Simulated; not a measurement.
# Two states of YTiGe

```
Ge Ti Y
1.0
    -0.01113    4.14575    0.01182
     4.07167   -0.01113   -0.00800
     2.04535    2.04504   -7.79700
Ge Ti Y
2 2 2
Direct
  0.10337 0.04075 0.73219
  0.83904 0.86052 0.27153
  0.51658 0.03022 0.01399
  0.96727 0.44879 0.00876
  0.30833 0.29582 0.35656
  0.69864 0.70882 0.66131
```

Single point with r2SCAN, with U_eff = 6.64 eV on Ti d (all-electron-ortho-atomic projectors). Cutoff 500 eV, PAW datasets, 5×5×3 (shifted by 0, 0.5, 0.5 steps) k mesh, fermi-dirac filling (width 0.1 eV).

State A: Ti3 along (0.25, 0.25, -0.94), Ti4 along (-0.25, -0.25, 0.94) (spinors with spin-orbit coupling). State B: Ti3 along (0.00, 1.00, 0.00), Ti4 along (0.00, 1.00, 0.00) (spinors with spin-orbit coupling).

Problem. Compare the two self-consistent states.

Solution. State A is lower by 19.4 meV an atom at zero smearing.

| state | free energy (meV/atom) | largest moment in a small sphere (μB) | net moment (μB/cell) | gap on mesh (eV) | pressure (GPa) | largest force (eV/Å) |
| --- | --- | --- | --- | --- | --- | --- |
| A | 0.0 | 1.41 | 0.00 | metal | 12.3 | 4.70 |
| B | 19.4 | 1.51 | 3.93 | metal | 12.4 | 4.70 |

Origin: a strained cell with displaced atoms, so it need not be a known compound. Caveats: the k mesh is coarse if the cell is a metal; atoms or cell far from equilibrium.

Time and hardware: of two timed runs behind this (inputs of 6 atoms), the shorter took 16 min of wall time and the longer 17 min, on 2 threads (processor not recorded). Launch command: `dft run input.yaml --threads 2 --pin off --max-ram 5120MiB --backend cpu --events-out ev --progress --plain --runs-dir out`. The program was a development build.
